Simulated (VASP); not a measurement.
The system is BiTeBr, a slab with vacuum.

```
Bi Te Br
1.0
     4.20054    0.00000    0.00000
    -2.10027    3.63777    0.00000
     0.00000    0.00000   31.02867
Bi Te Br
1 1 1
Direct
  0.33333 0.66667 0.29179
  0.66667 0.33333 0.35102
  0.66667 0.33333 0.22735
```

The cell was built by a generator and needn't be a form met in nature.

Base run:

- Program: VASP 6.6.1
- Functional: PBE
- Potentials or basis: VASP PAW PBE potentials, release 64 (Bi_d, Te, Br)
- Cutoff: 520 eV
- k mesh: 6 × 6 × 1
- Occupations: gaussian, width 0.01 eV
- Spin: no spin polarisation

Its results: band gap on the k mesh 1.85 eV, indirect (least direct gap 2.28 eV); largest force 0.176 eV/Å.

Task: The run is repeated on the same cell with these changes: functional from PBE to r2SCAN; further incar settings from ALGO = Fast; EDIFF = 1e-06; NBANDS = 21 to ALGO = Normal; EDIFF = 1e-06; NBANDS = 21. What comes out?

Result: Band gap on the k mesh 2.09 eV, indirect (least direct gap 2.50 eV); largest force 0.014 eV/Å.

Caveats: spin-orbit coupling is left out, which as a rule narrows the gap of such compounds by several tenths of an eV; the PAW data sets were made with another functional, which shifts forces and pressure a little (some runs).

A k mesh can miss the band edges.

Wall-clock times with 3 atoms in the input: PBE single point, 2.3 min; r2SCAN single point, 6.5 min. They ran on one MPI rank of Intel Xeon Platinum 8488C (Sapphire Rapids). Launch command: `mpirun -np 1 vasp_std > vasp.out`. The times give a sense of scale, and aren't a controlled comparison. The hosts were shared with other jobs, which can slow a run.
